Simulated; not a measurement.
An input:

```yaml
crystal:
  lattice:
    - [0.0, 2.8394269867, 2.8394269867]
    - [2.8394269867, 0.0, 2.8394269867]
    - [2.8394269867, 2.8394269867, 0.0]
  atoms:
    - { symbol: Au, position: [0.125, 0.125, 0.125] }
    - { symbol: Au, position: [0.875, 0.875, 0.875] }
hamiltonian:
  xc: pbe
  pseudopotentials:
    kind: paw
    paw:
      Au: "pseudopotentials/Au.paw"
basis:
  ecutwfc: 420
  fft_grid_basis: typed
kpoints:
  mp_grid: { grid: [10, 10, 10], shift: [0, 0, 0] }
magnetization:
  spin_polarized: false
scf:
  occupations: { method: fermi_dirac, width: 0.1 }
relax:
  max_steps: 60
  f_tol: 0.01
  cell: {}
```

Output

```
Engine: dft, x86_64-unknown-linux-gnu
Pseudopotentials: kind: paw
Pseudopotential: Au, paw, valence charge 19, recommended cutoff 420 eV (normal) 
Functional definition: PBE
  parameter kappa = 0.804
  parameter beta = 0.06672455060314922
  exchange = pbe_x(kappa = kappa, mu = beta*pi^2/3)
  correlation = pbe_c(beta = beta)
Crystal: 2 atoms, lattice volume = 45.785 Å³
Basis set: ecut = 420 eV, 893 PW (Γ), exchange–correlation on 54×54×54 points (8 copies of the dense FFT grid, shifted against one another)
Bands: 23, of which v1, the nominal top of the filled ones, is band 19 counted from 1 (18 counted from 0)
Symmetry: 48 space group operations
Space group: Fd-3m (ITA 227), of the structure as read, at distance tolerance 3.6e-5 Å
k-points: 47 of 1000
Non-local potential: Au, projectors of the file, l = 0: 3, l = 1: 2, l = 2: 2, l = 3: 1
PAW form: soft (Blöchl's): semilocal exchange-correlation on the pseudo side does not see the compensation charge
PAW one-centre angular grid: Au, 590 points (default); XC on 64 Gauss nodes
Initial density: superposition of atomic densities (neutral atoms: chi_scale 0, normalization atom), corrected by the library's trained network
Initial wavefunctions: pseudopotential atomic-orbital guess
Functional: x = pbe(κ = 0.804, μ = 0.2195149727645171), c = pbe(β = 0.06672455060314922)
SCF iter   1: F=—  HF=-26296.441275 eV  |F-HF|=—  |Δ(HF+E_count)|=         —  Δρ=3.88e-3  dr2=5.87e-3  ethr=1.77e-3  ⟨swp⟩=6.4  Hψ=4732  notcnv=0
SCF iter   2: F=—  HF=-26296.441342 eV  |F-HF|=—  |Δ(HF+E_count)|=   6.71e-5  Δρ=1.66e-3  dr2=8.37e-4  ethr=1.55e-5  ⟨swp⟩=2.2  Hψ=1944  notcnv=0
SCF iter   3: F=—  HF=-26296.441690 eV  |F-HF|=—  |Δ(HF+E_count)|=   3.48e-4  Δρ=4.99e-4  dr2=5.28e-5  ethr=2.20e-6  ⟨swp⟩=2.0  Hψ=1544  notcnv=0
SCF iter   4: F=—  HF=-26296.441784 eV  |F-HF|=—  |Δ(HF+E_count)|=   9.40e-5  Δρ=7.60e-5  dr2=1.44e-6  ethr=1.39e-7  ⟨swp⟩=2.1  Hψ=1609  notcnv=0
SCF iter   5: F=—  HF=-26296.441786 eV  |F-HF|=—  |Δ(HF+E_count)|=   2.20e-6  Δρ=1.59e-5  dr2=1.48e-7  ethr=3.78e-9  ⟨swp⟩=2.0  Hψ=1919  notcnv=0
SCF iter   6: F=-26296.441786 eV  HF=-26296.441786 eV  |F-HF|=4.26e-9  |Δ(HF+E_count)|=   1.03e-7  Δρ=2.78e-6  dr2=4.81e-9  ethr=2.63e-10  ⟨swp⟩=4.3  Hψ=3612  notcnv=0
SCF 1 converged in 6 iterations: F = -26296.441786 eV  dr2 = 4.81e-9
relax step   1: F+E_penalty+E_count = -26296.44178643 eV  Δ(F+E_penalty+E_count) = +0.000e0 eV  max|allowed force component| = 8.327e-17 eV/Å  Δτ_max = 0.0000 Å  P = +26.301 GPa  Ω = 45.785 Å³  (6 SCF iters, dr2 threshold 1.00e-7 eV, accepted)
Crystal: 2 atoms, lattice volume = 52.813 Å³
...
relax step   7: F+E_penalty+E_count = -26297.23652752 eV  Δ(F+E_penalty+E_count) = -4.736e-5 eV  max|allowed force component| = 4.395e-17 eV/Å  Δτ_max = 0.0000 Å  P = +0.012 GPa  Ω = 58.435 Å³  energy of the carried Pulay correction = -3.620e-5 eV  (4 SCF iters, dr2 threshold 6.19e-8 eV, accepted)
iter 1 solved again at ethr=8.65e-8 eV; its pass at ethr=3.10e-3 eV (dr2=3.29e-5 eV) is discarded
SCF iter   1: F=—  HF=-26297.236557 eV  |F-HF|=—  |Δ(HF+E_count)|=         —  Δρ=6.01e-6  dr2=5.70e-9  ethr=8.65e-8  ⟨swp⟩=3.0  Hψ=7143  notcnv=0
eigensolver tolerance schedule: the retry pair's looser diagonalisation over-reported the residual by 5764.44 of it (diagonalisation noise at 0.19 of the residual, at the tolerance the schedule requests for it); recorded, not acted on — ethr = c·dr2/N_el stays at c = 1.0e-1
SCF iter   2: F=—  HF=-26297.236565 eV  |F-HF|=—  |Δ(HF+E_count)|=   8.22e-6  Δρ=2.98e-6  dr2=1.48e-9  ethr=1.50e-11  ⟨swp⟩=3.0  Hψ=2258  notcnv=0
SCF iter   3: F=—  HF=-26297.236565 eV  |F-HF|=—  |Δ(HF+E_count)|=   1.40e-9  Δρ=2.00e-6  dr2=2.44e-9  ethr=3.89e-12  ⟨swp⟩=2.0  Hψ=1979  notcnv=0
SCF iter   4: F=—  HF=-26297.236565 eV  |F-HF|=—  |Δ(HF+E_count)|=  7.09e-10  Δρ=4.33e-7  dr2=8.46e-11  ethr=3.89e-12  ⟨swp⟩=2.1  Hψ=1582  notcnv=0
SCF iter   5: F=-26297.236565 eV  HF=-26297.236565 eV  |F-HF|=1.46e-11  |Δ(HF+E_count)|=  2.55e-11  Δρ=7.34e-8  dr2=8.67e-13  ethr=1.00e-12  ⟨swp⟩=4.9  Hψ=5058  notcnv=0
SCF 8 converged in 5 iterations: F = -26297.236565 eV  dr2 = 8.67e-13
relax step   8: F+E_penalty+E_count = -26297.23656472 eV  Δ(F+E_penalty+E_count) = -3.721e-5 eV  max|allowed force component| = 4.626e-17 eV/Å  Δτ_max = 0.0000 Å  P = +0.011 GPa  Ω = 58.435 Å³  stress off target by 1.06e-2 GPa  SCF on the basis re-selected at this cell (its energy is not comparable with the rows above)  (5 SCF iters)
basis re-selected at this cell: Δ(F+E_penalty+E_count) = -3.721e-5 eV, ΔP = -0.001 GPa vs the last step (what re-selecting the basis moved, of the pressure what is left beyond the Pulay correction that the steps carried, after the strain that the cell walked since its last selection, with what the two solves' SCF thresholds leave and, on support functions, any second-order correction that the steps lacked; it is no measure of the basis error at this ecutwfc). This SCF's stress stands 1.06e-2 GPa from its target on what of the cell is left free (relax.cell.stress_tol is 5.00e-2 GPa) and its largest allowed force component is 4.63e-17 eV/Å (relax.f_tol is 1.00e-2 eV/Å): within both
SCF converged after 5 iterations
Free energy (F): -26297.236565 eV
Harris-Foulkes:  -26297.236565 eV  (|F-HF|=1.46e-11)
Internal energy: -26297.213170 eV  (E = F + TS)
E sigma→0 (E₀):  -26297.224867 eV
Entropy (-TS):   -0.023395 eV (-11.697 meV/atom)
Fermi energy:    9.312484 eV
--- Per-component energies (eV) ---
  E_band       = -798.478151
  E_kinetic    = 1209.348175
  E_local      = -5598.750717  (includes V_loc(G=0)·N_el)
  E_nonlocal   = 148.908901
  E_hartree    = 2357.105193
  E_xc         = -453.539694
  E_vxc        = -546.789450  (∫ρ·V_xc dr)
  E_paw        = -19414.466606  (= ΣΔE_a)
  E_vpaw       = -725.408288  (= ΣTr[D̂ρ^β])
  E_aug_tail   = 0.002840  (compensation charges beyond the density's cutoff)
  E_ewald      = -4545.821263
  E_smearing   = -0.023395  (= −TS)
  E_closure    = 0.000000  (closes the sum)
  Σ components = -26297.236565   (vs F -26297.236565, Δ=0.00e0)
--- Forces (eV/Å), atoms counted from 1 ---
  atom   1  Au    -0.00000000    -0.00000000     0.00000000
  atom   2  Au    -0.00000000     0.00000000    -0.00000000
  max |Σ_I F_I| component: 5.09e-17 eV/Å
--- Stress (GPa, compression-positive) ---
        0.010632       0.000000       0.000000
        0.000000       0.010632       0.000000
        0.000000       0.000000       0.010632
  P = ⅓ Tr σ = 0.0106 GPa (0.106 kbar)
--- Relaxed structure (6 steps of the walk, 6 accepted, 2 SCFs on fresh bases) ---
  F+E_penalty+E_count = -26297.23656472 eV   max|allowed force component| = 4.626e-17 eV/Å   (the final SCF, on the basis selected at the relaxed cell)
  cell:  # Å, volume = 58.4349 Å³
    - [-3.283329077012413e-33, 3.079976083505917, 3.079976083505917]
    - [3.079976083505917, 2.3565967983673837e-34, 3.079976083505917]
    - [3.079976083505917, 3.079976083505917, -1.175120175086545e-33]
  atoms:
    - { symbol: Au, position: [0.125, 0.125, 0.125] }
    - { symbol: Au, position: [0.8749999999999999, 0.8749999999999999, 0.8749999999999999] }
```

Launched by

```sh
dft run input.yaml --threads 1 --pin off --max-ram 3584MiB --backend cpu --events-out ev --progress --plain --runs-dir out
```

On 1 thread of Intel(R) Xeon(R) Platinum 8259CL CPU @ 2.50GHz (Skylake/Cascade Lake) (shared host) this took about 23 s of wall time and 21 s of CPU time.
